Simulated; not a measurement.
## HgI₂: stable or not

The structure comes from a generated guess, relaxed at this level; another structure or a mixture of phases may lie lower.

These are results of DFT PBE+D3(BJ), scalar-relativistic, plane waves, PAW, not measurements. Settings of the last relaxation (3-atom cell): 420 eV, 6×6×4 k points, Gaussian smearing of 0.02 eV, no spin polarisation.

```
CELL_PARAMETERS angstrom
4.38259 0.00000 0.00000
0.00000 4.38259 0.00000
0.00000 0.00000 6.33242
ATOMIC_POSITIONS crystal
Hg 0.50000 0.50000 0.50000
I 0.50000 0.00000 0.78398
I 0.00000 0.50000 0.21602
```

Formation energies are uncorrected and refer to the elements' standard structures at the same level. The references include crystalline Hg.

Q: These tests were run: energy against the elements; phonons on a 2×2×1 q mesh. What do they show?

A:

| test | result |
| --- | --- |
| energy against the elements | −0.260 eV/atom |
| phonons on a 2×2×1 q mesh | no imaginary mode on the mesh, but the interpolation dips to 36i cm⁻¹ between its points |

It fails none of these tests outright. Whether a mixture of other phases lies lower isn't tested here. Undecided within the accuracy: phonons on a 2×2×1 q mesh.

Spin–orbit coupling, which can matter for Hg and I, is left out. The run for the phonons used a 6×6×4 k mesh.

Wall-clock times, where recorded: PBE+D3(BJ) single point (3 atoms), 5.8 s; PBE+D3(BJ) cell relaxation (2 runs, 3 atoms), 15 to 49 s each; PBE+D3(BJ) phonon run, 10 min. They ran on one thread of Arm Neoverse V1. The times give a sense of scale, and aren't a controlled comparison. The hosts were shared, so the times are rough. The program was a development build.
